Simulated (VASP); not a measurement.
# Settings for Mg: RPA pressure from two volumes

Mg, P6_3/mmc (no. 194), 2 atoms in the cell. PBE, RPA total energies; PAW potentials Mg_GW (PBE set). VASP 6.6.1.

Wanted: pressure from correlation alone within 0.3 GPa.

Long-wave limit: left out; k mesh of the exchange step: 8 × 8 × 4; Volumes (share of the given one): 0.97, 1.03.

## k mesh of the correlation step

| k mesh of the correlation step | Pressure from correlation alone (GPa) | Time (s) |
|---|---|---|
| 2x2x1 | -1.74 | 57 |
| 3x3x2 | -2.02 | 90 |
| 4x4x2 | -2.37 | 91 |
| 6x6x3 | -2.37 | 152 |
| 8x8x4 (reference) | -2.34 | 551 |

Chosen: 4x4x2, the loosest value from which every tighter one stays within the tolerance.

## The input

INCAR.step1:
```
SYSTEM = Mg
  ISMEAR = 0
  SIGMA = 0.1
  EDIFF = 1E-8
  PREC = Accurate
  LASPH = .True.
  LREAL = .False.
  LCHARG = .False.
  ENCUT = 200
  GGA = PE
  LWAVE = .True.
  ALGO = Normal
  KPAR = 4
```

INCAR.step2, as INCAR.step1 but for:
```
- LWAVE = .True.
- ALGO = Normal
+ ALGO = Eigenval
+ NELM = 1
+ LWAVE = .False.
+ PRECFOCK = Fast
+ LHFCALC = .True.
+ AEXX = 1.0
+ ALDAC = 0.0
+ AGGAC = 0.0
```

INCAR.step3, as INCAR.step2 but for:
```
- ALGO = Eigenval
- NELM = 1
- LHFCALC = .True.
- AEXX = 1.0
- ALDAC = 0.0
- AGGAC = 0.0
- KPAR = 4
+ ALGO = ACFDT
+ NOMEGA = 16
```

KPOINTS.step1:
```
k-points
0
Gamma
  8 8 4
```

KPOINTS.step3:
```
Automatic mesh
0
Gamma
  4 4 2
  0 0 0
```

POSCAR.step1:
```
Mg
1.0
    3.1768806118      0.0000000000      0.0000000000
   -1.5884403059      2.7512593146      0.0000000000
    0.0000000000      0.0000000000      5.1576671086
Mg
2
Direct
    0.6666666667      0.3333333333      0.7500000000
    0.3333333333      0.6666666667      0.2500000000
```

POSCAR.step4:
```
Mg
1.0
    3.2410773142      0.0000000000      0.0000000000
   -1.6205386571      2.8068552897      0.0000000000
    0.0000000000      0.0000000000      5.2618904839
Mg
2
Direct
    0.6666666667      0.3333333333      0.7500000000
    0.3333333333      0.6666666667      0.2500000000
```

Commands (each step's output is kept before the next begins):
```
cat potpaw_PBE.64/Mg_GW/POTCAR > POTCAR
cp INCAR.step1 INCAR
cp KPOINTS.step1 KPOINTS
cp POSCAR.step1 POSCAR
mpirun -np 4 vasp_std > vasp.out
cp INCAR.step2 INCAR
mpirun -np 4 vasp_std > vasp.out
rm WAVECAR CHG
cp INCAR.step3 INCAR
cp KPOINTS.step3 KPOINTS
mpirun -np 4 vasp_std > vasp.out
rm WAVECAR CHG
cp INCAR.step1 INCAR
cp KPOINTS.step1 KPOINTS
cp POSCAR.step4 POSCAR
mpirun -np 4 vasp_std > vasp.out
cp INCAR.step2 INCAR
mpirun -np 4 vasp_std > vasp.out
rm WAVECAR CHG
cp INCAR.step3 INCAR
cp KPOINTS.step3 KPOINTS
mpirun -np 4 vasp_std > vasp.out
```

The chosen input took VASP 6.6.1 91 s on 4 cores (Intel Xeon Platinum 8259CL @ 2.50GHz (Skylake/Cascade Lake)), a shared host.
